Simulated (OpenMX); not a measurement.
# CuO (P-6m2) in OpenMX: single point with PBE

Aim: the single point of CuO with PBE.

All numbers are computed with OpenMX 3.8.5; they aren't measurements. Logs are shortened: lines on timing, memory, paths and dates and some standing lists are left out, and cuts for length are marked.

## Step 1: The undisturbed crystal

It takes space group P-6m2 (No. 187, hexagonal). Conventional cell: a = 2.836 Å, b = 2.836 Å, c = 2.768 Å, α = 90.00°, β = 90.00°, γ = 120.00°. Cu (site symmetry -6m2) has 6 O at 2.14 Å as nearest neighbours. O (site symmetry -6m2) is surrounded by 6 Cu at 2.14 Å.

Measurements of this composition are mostly on another form, of space group No. 15.

## Step 2: Single point, PBE (atom 2 moved by [-0.0358, 0.0, -0.0349] A)

Contents of CuO.dat:

```
System.CurrrentDirectory             ./
System.Name                          CuO
DATA.PATH                            ./DFT_DATA13
level.of.stdout                      1
level.of.fileout                     0
Species.Number                       2
<Definition.of.Atomic.Species
  Cu  Cu6.0H-s2p2d1          Cu_PBE13H
  O   O6.0-s2p2              O_PBE13
Definition.of.Atomic.Species>

Atoms.Number                         2
Atoms.SpeciesAndCoordinates.Unit     FRAC
<Atoms.SpeciesAndCoordinates
    1  Cu    0.0000000000    0.0000000000    0.0000000000   9.500  9.500
    2  O     0.6540506929    0.3333333333    0.4873840263   3.000  3.000
Atoms.SpeciesAndCoordinates>

Atoms.UnitVectors.Unit               Ang
<Atoms.UnitVectors
     2.8363251100    0.0000000000    0.0000000000
    -1.4181625500    2.4563296000    0.0000000000
     0.0000000000    0.0000000000    2.7681127800
Atoms.UnitVectors>

scf.XcType                           GGA-PBE
scf.SpinPolarization                 off
scf.ElectronicTemperature            580.226
scf.energycutoff                     700.0
scf.maxIter                          100
scf.EigenvalueSolver                 band
scf.Kgrid                            9 9 7
scf.Mixing.Type                      rmm-diisk
scf.Init.Mixing.Weight               0.05
scf.Min.Mixing.Weight                0.001
scf.Max.Mixing.Weight                0.3
scf.Mixing.History                   25
scf.Mixing.StartPulay                8
scf.criterion                        1.0e-8
MD.Type                              nomd
scf.fixed.grid                       0.000000000000 0.000000000000 0.000000000000
```

Potentials or basis: OpenMX 2013 PBE set, Cu6.0H-s2p2d1, O6.0-s2p2, grid cutoff 700 Ry.

The run is started by

```console
> openmx CuO.dat -nt 1 > CuO.std
```

CuO.out:

```text
Required cutoff energy (Ryd) for 3D-grids = 700.0000
      Used cutoff energy (Ryd) for 3D-grids = 732.9068, 732.9068, 730.3979
  Num. of grids of a-, b-, and c-axes = 40, 40, 45

  Num.Grid1.    40
  Num.Grid2.    40
  Num.Grid3.    45

  Cell_Volume =    130.143636962077 (Bohr^3)
  GridVol     =      0.001807550513 (Bohr^3)
  Cell vectors (bohr) of the grid cell (gtv)
    gtv_a =  0.133996931811,  0.000000000000,  0.000000000000
    gtv_b = -0.066998465669,  0.116044747041,  0.000000000000
    gtv_c =  0.000000000000,  0.000000000000,  0.116243881326
    |gtv_a| =  0.133996931811
    |gtv_b| =  0.133996931748
    |gtv_c| =  0.116243881326

***********************************************************

***********************************************************
                  SCF history at MD= 1
***********************************************************

   SCF=   1  NormRD=  1.000000000000  Uele= -32.933421265832
   SCF=   2  NormRD=  2.440667911108  Uele= -32.971850954781
   SCF=   3  NormRD=  2.383102584336  Uele= -32.973854923274
   SCF=   4  NormRD=  1.289531923996  Uele= -33.014088418582
   SCF=   5  NormRD=  0.856813439492  Uele= -32.879186772005
   SCF=   6  NormRD=  0.582917979612  Uele= -32.669750015242
   SCF=   7  NormRD=  0.402791505153  Uele= -32.576060603061
   SCF=   8  NormRD=  0.284474609279  Uele= -32.523673124309
   SCF=   9  NormRD=  0.051154150948  Uele= -32.468891190866
   SCF=  10  NormRD=  0.058488728684  Uele= -32.451462270076
   SCF=  11  NormRD=  0.004827793602  Uele= -32.461387503275
   SCF=  12  NormRD=  0.000365115237  Uele= -32.460691928794
   SCF=  13  NormRD=  0.000036747637  Uele= -32.460633442025
   SCF=  14  NormRD=  0.000004160165  Uele= -32.460628527303
   SCF=  15  NormRD=  0.000000213614  Uele= -32.460627629994
   SCF=  16  NormRD=  0.000000012511  Uele= -32.460627615537
   SCF=  17  NormRD=  0.000000003192  Uele= -32.460627618472

***********************************************************
        Total energy (Hartree) at MD = 1
***********************************************************

  Uele.        -32.460627618472

  Ukin.        125.699541462683
  UH0.       -2524.004657773097
  UH1.           0.013282452882
  Una.        -130.024458418399
  Unl.           1.153702213778
  Uxc0.        -12.727019712317
  Uxc1.        -12.727019712317
  Ucore.      2338.688892795962
  Uhub.          0.000000000000
  Ucs.           0.000000000000
  Uzs.           0.000000000000
  Uzo.           0.000000000000
  Uef.           0.000000000000
  UvdW           0.000000000000
  Utot.       -213.927736690823

  Note:
[... 19 lines left out ...]
  (see also PRB 72, 045121(2005) for the energy contributions)

  Chemical potential (Hartree)      -0.236238137993

***********************************************************
           Eigenvalues (Hartree) of SCF KS-eq.
***********************************************************

   Chemical Potential (Hatree) =  -0.23623813799281
   Number of States            =  25.00000000000009
   Eigenvalues
              Up-spin           Down-spin

   kloop=0
   k1=  -0.44444 k2=  -0.44445 k3=  -0.42857

    1   -4.36894387738009  -4.36894387738009
    2   -2.80960943005991  -2.80960943005991
    3   -2.80322034426532  -2.80322034426532
    4   -2.80156186688744  -2.80156186688744
    5   -0.87024828950264  -0.87024828950264
    6   -0.44867915664482  -0.44867915664482
[... 11 lines left out ...]
   18    0.75195064334919   0.75195064334919
   19    1.52694936035158   1.52694936035158
   [... 2 higher levels ...]

   kloop=1
   k1=  -0.44444 k2=  -0.44445 k3=  -0.28571

    1   -4.36890859859120  -4.36890859859120
    2   -2.80938347784218  -2.80938347784218
    3   -2.80329385442169  -2.80329385442169
    4   -2.80159250555256  -2.80159250555256
    5   -0.87735922385749  -0.87735922385749
    6   -0.45336979135799  -0.45336979135799
[... 11 lines left out ...]
   18    0.99701285799880   0.99701285799880
   19    1.56733139330376   1.56733139330376
   [... 2 higher levels ...]

   [... 281 further k-points ...]

   kloop=283
   k1=   0.00000 k2=  -0.00000 k3=   0.00000

    1   -4.36900407109437  -4.36900407109437
    2   -2.80908810034049  -2.80908810034049
    3   -2.80305360829537  -2.80305360829537
    4   -2.80091630185710  -2.80091630185710
    5   -0.93360226182380  -0.93360226182380
    6   -0.37039679446218  -0.37039679446218
[... 11 lines left out ...]
   18    1.52557551082822   1.52557551082822
   19    1.95668511833858   1.95668511833858
   [... 2 higher levels ...]

***********************************************************
                   Mulliken populations
***********************************************************

  Total spin moment (muB)   0.000000000

                    Up spin      Down spin     Sum           Diff
      1   Cu      9.309236526  9.309236526  18.618473052   0.000000000
      2    O      3.190763474  3.190763474   6.381526948   0.000000000

 Sum of MulP: up   =    12.50000 down          =    12.50000
              total=    25.00000 ideal(neutral)=    25.00000

  Decomposed Mulliken populations

    1   Cu          Up spin      Down spin     Sum           Diff
            multiple
  s           0    1.000393064  1.000393064   2.000786128   0.000000000
   sum over m      1.000393064  1.000393064   2.000786128   0.000000000
  s           1    0.243823728  0.243823728   0.487647456   0.000000000
   sum over m      0.243823728  0.243823728   0.487647456   0.000000000
   sum over m+mul  1.244216792  1.244216792   2.488433584   0.000000000
  px          0    0.999247112  0.999247112   1.998494225   0.000000000
  py          0    0.999249606  0.999249606   1.998499212   0.000000000
  pz          0    0.999133760  0.999133760   1.998267520   0.000000000
   sum over m      2.997630478  2.997630478   5.995260956   0.000000000
  px          1    0.089962755  0.089962755   0.179925509   0.000000000
  py          1    0.090052372  0.090052372   0.180104744   0.000000000
  pz          1    0.098304446  0.098304446   0.196608891   0.000000000
   sum over m      0.278319573  0.278319573   0.556639145   0.000000000
   sum over m+mul  3.275950051  3.275950051   6.551900101   0.000000000
  d3z^2-r^2   0    0.998023782  0.998023782   1.996047565   0.000000000
  dx^2-y^2    0    0.987341945  0.987341945   1.974683890   0.000000000
  dxy         0    0.987602453  0.987602453   1.975204906   0.000000000
  dxz         0    0.908121879  0.908121879   1.816243757   0.000000000
  dyz         0    0.907979625  0.907979625   1.815959249   0.000000000
   sum over m      4.789069683  4.789069683   9.578139366   0.000000000
   sum over m+mul  4.789069683  4.789069683   9.578139366   0.000000000

    2    O          Up spin      Down spin     Sum           Diff
            multiple
  s           0    0.948183667  0.948183667   1.896367334   0.000000000
   sum over m      0.948183667  0.948183667   1.896367334   0.000000000
  s           1   -0.026881563 -0.026881563  -0.053763125   0.000000000
   sum over m     -0.026881563 -0.026881563  -0.053763125   0.000000000
   sum over m+mul  0.921302104  0.921302104   1.842604209   0.000000000
  px          0    0.759281702  0.759281702   1.518563403   0.000000000
  py          0    0.759030430  0.759030430   1.518060860   0.000000000
  pz          0    0.746110245  0.746110245   1.492220491   0.000000000
   sum over m      2.264422377  2.264422377   4.528844754   0.000000000
  px          1    0.000859157  0.000859157   0.001718314   0.000000000
  py          1    0.000855863  0.000855863   0.001711726   0.000000000
  pz          1    0.003323973  0.003323973   0.006647946   0.000000000
   sum over m      0.005038993  0.005038993   0.010077985   0.000000000
   sum over m+mul  2.269461370  2.269461370   4.538922739   0.000000000

***********************************************************
       xyz-coordinates (Ang) and forces (Hartree/Bohr)
***********************************************************

<coordinates.forces
  2
    1    Cu     0.00000   0.00000   0.00000  -0.000059203357  0.000004612497 -0.003783652432
    2     O     1.38238   0.81878   1.34913   0.000040826486 -0.000062353302  0.003793251128
coordinates.forces>

***********************************************************
       Fractional coordinates of the final structure
***********************************************************

     1     Cu     0.00000000000000   0.00000000000000   0.00000000000000
     2      O     0.65405069290000   0.33333333330000   0.48738402630000
```

It took 58 s on 1 thread of Arm Neoverse V1, shared host; peak memory 0.77 GiB.

Results:

```yaml
Free_energy: -5821.2934 eV
Largest_force: 0.195 eV/Å
Band_gap_on_the_k_mesh: none (metal or under the smearing width)
Mulliken_charges: Cu +0.38; O -0.38 e
```

Forces in eV/Å, atoms in the order of the input:
```
Cu  -0.003  0.000 -0.195
O    0.002 -0.003  0.195
```

Caveat: Mulliken charges move with the basis; the basis of atomic orbitals isn't converged, which shifts pressures, moduli and gaps; an odd number of electrons without spin polarisation forces a metal; a magnetic or distorted state may lie lower; the run has no spin polarisation; semilocal functionals often make such compounds metallic where correlation or magnetic order opens a gap, which also shifts bond lengths.
